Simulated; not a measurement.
**Two states of CrAuS₂**

```xyz
4
Lattice="1.7292 2.8646 0.0159 -1.7639 2.8846 0.0655 -1.8542 1.0648 7.2860" Properties=species:S:1:pos:R:3 pbc="T T T"
Au   -0.1187    3.9188    3.6839
Cr   -1.8737    3.0144    7.2900
S    -0.0963    3.8845    5.9857
S    -0.0329    3.8497    1.3711
```

Level: r2SCAN; 500 eV; 6×6×3 Γ-centred mesh; tetrahedron occupations; fixed geometry.

State A: no moments (no spin polarisation). State B: Cr2 up (collinear spin).

Question: Which state is lower, and how do they differ?

Answer: State B is lower by 435.8 meV an atom at zero smearing.

```csv
state,free energy (meV/atom),largest moment in a small sphere (μB),net moment (μB/cell),gap on mesh (eV),pressure (GPa),largest force (eV/Å)
A,435.8,0.00,0.00,metal,-5.1,0.49
B,0.0,2.64,3.00,0.42,3.3,0.79
```

Origin: a strained cell with displaced atoms, so it need not be a known compound. Caveats: empty levels are not fully converged; an odd or shifted mesh can miss the band edges, so this level's true gap may be smaller; no spin-orbit coupling, which can shift this gap by tenths of an eV; forces and stress under tetrahedra may miss the slope of the energy; odd electron count without spin polarisation, so a magnetic state may lie lower; the k mesh is coarse if the cell is a metal.

Run times: of two timed runs behind this (inputs of 4 atoms), the shorter took 79 s of wall time and the longer 1.9 min, on one thread (processor not recorded). The program was a development build.
